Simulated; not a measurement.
# What a trial cell of Te₂Se relaxes into

Theory: DFT PBE, scalar-relativistic, plane waves, PAW. Cutoff 420 eV, Γ-centred k mesh, Gaussian smearing, no spin polarisation in the final step.

The start puts Te₂Se on the anti-cadmium chloride structure type (R-3m, No. 166), with Se in place of Cd, Te in place of Cl, at a guessed volume.

```xyz
3
Lattice="2.0869 1.2049 6.3029 -2.0869 1.2049 6.3029 0.0000 -2.4097 6.3029" Properties=species:S:1:pos:R:3 pbc="T T T"
Te    0.0000    0.0000   14.1814
Te    0.0000    0.0000    4.7271
Se    0.0000    0.0000    0.0000
```

Cell and atoms relax at zero pressure; the relaxation can't lower the symmetry of the start. After a coarse first stage the cell is made exact in the group found at 0.06 Å.

The zero of energy is the elements' standard structures at the same level; no fitted shifts are applied.

Problem. Which crystal results?

Solution. It keeps R-3m (No. 166). The result has the cadmium chloride structure. Conventional cell: a = 4.041 Å, c = 18.194 Å. Te has 3 Se at 3.04 Å and 3 Te at 3.18 Å; around Se lie 6 Te at 3.04 Å.

Space group R-3m:H (No. 166). a = 4.041 Å, b = 4.041 Å, c = 18.194 Å, α = 90.00°, β = 90.00°, γ = 120.00°
```tsv
atom	site	symmetry	x	y	z
Te	6c	3m	0.0000	0.0000	0.7741
Se	3a	-3m	0.0000	0.0000	0.0000
```

Problem. What are its volume, energy, density and gap?

Solution. The volume per atom is 28.59 Å³ and the density is 6.47 g/cm³. The energy over the elements is 0.17 eV/atom. The gap on the 12×12×12 mesh is 0 eV (a metal).

The final run used a 12×12×12 mesh on its 3-atom cell and 0.10 eV smearing. The k mesh leaves about 4 meV/atom of noise in metals. Spin–orbit coupling is left out. Symmetry constrained the relaxation, so the result can be a saddle point. The steps took of the order of 2.5 core-minutes in all.